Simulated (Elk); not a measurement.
**From one compound to its isoelectronic neighbours**

In a virtual crystal each site holds one averaged atom with a fractional nuclear charge, a model of a random alloy or of doping without local disorder.

The cell is held:

```
cell (Å)
  2.8459 0.0000 0.0000
  0.0000 2.8459 0.0000
  0.0000 0.0000 2.8459
atom  nuclear charge  fractional position
  1  30.50  0.0000 0.0000 0.0000
  2  28.50  0.5000 0.5000 0.5000
```

This is a prototype cell at a chosen volume, and whether it is the ground state is a separate question.

Computed with Elk 11.2.3 (with local patches); functional PBE, scalar-relativistic. Settings: a Γ-centred 12×12×12 k mesh, Fermi–Dirac smearing of 0.054 eV, R·Kmax = 7.5, lmax = 8, sphere radii Z=30.50 2.21, Z=28.50 2.21 bohr, no spin polarisation. Methods: all-electron APW+lo with Dirac cores.

Spin polarisation is left out, though a magnetic state may lie lower. Elk's basis wasn't converged run by run.

Atoms 1, 2 change charge, one up and one down. A fractional atom takes the basis of the next heavier element. N(EF) comes from the interpolated density of states, gaps from the mesh and a band path.

| charges | gap (eV) | N(EF), interpolated DOS (states/eV/atom) | sphere electrons − Z, atom 1 | interstitial electrons |
| --- | --- | --- | --- | --- |
| 27.50 (Co–Ni), 31.50 (Ga–Ge) | 0.00 | 0.77 | -0.970 | 2.673 |
| 28.00 (Ni), 31.00 (Ga) | 0.00 | 0.46 | -0.971 | 2.552 |
| 28.50 (Ni–Cu), 30.50 (Zn–Ga) | 0.00 | 0.32 | -1.001 | 2.431 |
| 29.00 (Cu), 30.00 (Zn) | 0.00 | ? | -1.060 | 2.343 |
| 29.50 (Cu–Zn) | 0.00 | 0.23 | -1.154 | 2.309 |
| 30.50 (Zn–Ga), 28.50 (Ni–Cu) | 0.00 | 0.32 | ? | 2.431 |

**Question.** What belongs in the row "29.00 (Cu), 30.00 (Zn)", column "N(EF), interpolated DOS (states/eV/atom)"?

**Answer.** 0.25.

**Question.** Fill in "sphere electrons − Z, atom 1" for the row "30.50 (Zn–Ga), 28.50 (Ni–Cu)".

**Answer.** -1.431.

**Question.** One more run of the series gave gap (eV) = 0.00, N(EF), interpolated DOS (states/eV/atom) = 0.25, sphere electrons − Z, atom 1 = -1.283, interstitial electrons = 2.343. Which charges did it have?

**Answer.** 30.00 (Zn), 29.00 (Cu). Neighbours weren't tried against these numbers.

Cost: 7 timed runs behind this (inputs of 2 atoms) needed 23 to 28 s of wall time each (median 26 s), on one thread of Arm Neoverse V2. Launch command: `OMP_NUM_THREADS=1 elk`. The hosts were shared, so the times are rough.
